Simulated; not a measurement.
Method: DFT PBE, scalar-relativistic, plane waves, PAW. All cells share a 420 eV cutoff and Γ-centred k meshes spaced at most about 0.3 Å⁻¹ (2π included). No spin polarisation.

All energies are static (0 K, no zero-point motion).

Two forms of TePb4Se3 were relaxed alike.

A.

```yaml
crystal:
  lattice:
    - [6.31767, 0.00000, 0.00000]
    - [0.00000, 6.31767, 0.00000]
    - [0.00000, 0.00000, 6.31767]
  atoms:
    - { symbol: Te, position: [0.50000, 0.50000, 0.50000] }
    - { symbol: Pb, position: [0.00000, 0.00000, 0.00000] }
    - { symbol: Pb, position: [0.50000, 0.00000, 0.50000] }
    - { symbol: Pb, position: [0.00000, 0.50000, 0.50000] }
    - { symbol: Pb, position: [0.50000, 0.50000, 0.00000] }
    - { symbol: Se, position: [0.00000, 0.50000, 0.00000] }
    - { symbol: Se, position: [0.50000, 0.00000, 0.00000] }
    - { symbol: Se, position: [0.00000, 0.00000, 0.50000] }
```

B.

```yaml
crystal:
  lattice:
    - [-3.16071, 3.16071, 6.30372]
    - [3.16071, -3.16071, 6.30372]
    - [3.16071, 3.16071, -6.30372]
  atoms:
    - { symbol: Te, position: [0.50000, 0.50000, 0.00000] }
    - { symbol: Pb, position: [0.00000, 0.50000, 0.50000] }
    - { symbol: Pb, position: [0.75836, 0.75836, 0.00000] }
    - { symbol: Pb, position: [0.50000, 0.00000, 0.50000] }
    - { symbol: Pb, position: [0.24164, 0.24164, 0.00000] }
    - { symbol: Se, position: [0.75000, 0.25000, 0.50000] }
    - { symbol: Se, position: [0.25000, 0.75000, 0.50000] }
    - { symbol: Se, position: [0.00000, 0.00000, 0.00000] }
```

Task: Which arrangement of the elements on these sites is preferred, and by what margin?

Result: B is lower, by 6 meV/atom. The two share one framework of sites and differ in which element sits where. A has Te and Se ordered on rock salt sites, space group Pm-3m (No. 221), 31.5 Å³/atom and a gap of 0.30 eV on its mesh; B has Te and Se ordered on rock salt sites, space group I4/mmm (No. 139), 31.5 Å³/atom and a gap of 0.28 eV. Counting Se or Te atoms around Pb (for each partner element, those within 1.25 times its shortest distance or 1.15 times the sum of covalent radii, where it is the nearest in units of that sum or under 1.3; the shortest distance is added where it exceeds 1.18 times the sum of covalent radii; a slash parts the counts of unlike sites), A has Pb 6/6 from 3.2 Å and B has Pb 6. In A, Te is surrounded by 6 Pb at 3.16 Å; around Pb on a site of symmetry m-3m lie 6 Se at 3.16 Å; Se has 6 Pb at 3.16 Å; 1 more site not described. In B, Te is surrounded by 6 Pb at 3.16–3.26 Å; around Pb on a site of symmetry mmm lie 4 Se at 3.15–3.16 Å and 2 Te at 3.16 Å; Se on a site of symmetry -4m2 has 6 Pb at 3.15–3.16 Å; 2 more sites not described. Both come from invented guesses.

Spin–orbit coupling, which can matter for Pb and Te, is left out. Kohn–Sham gaps at this level usually fall short of measured ones. The missing spin–orbit coupling can work the other way here. Cells relaxed within their symmetry can be saddle points.
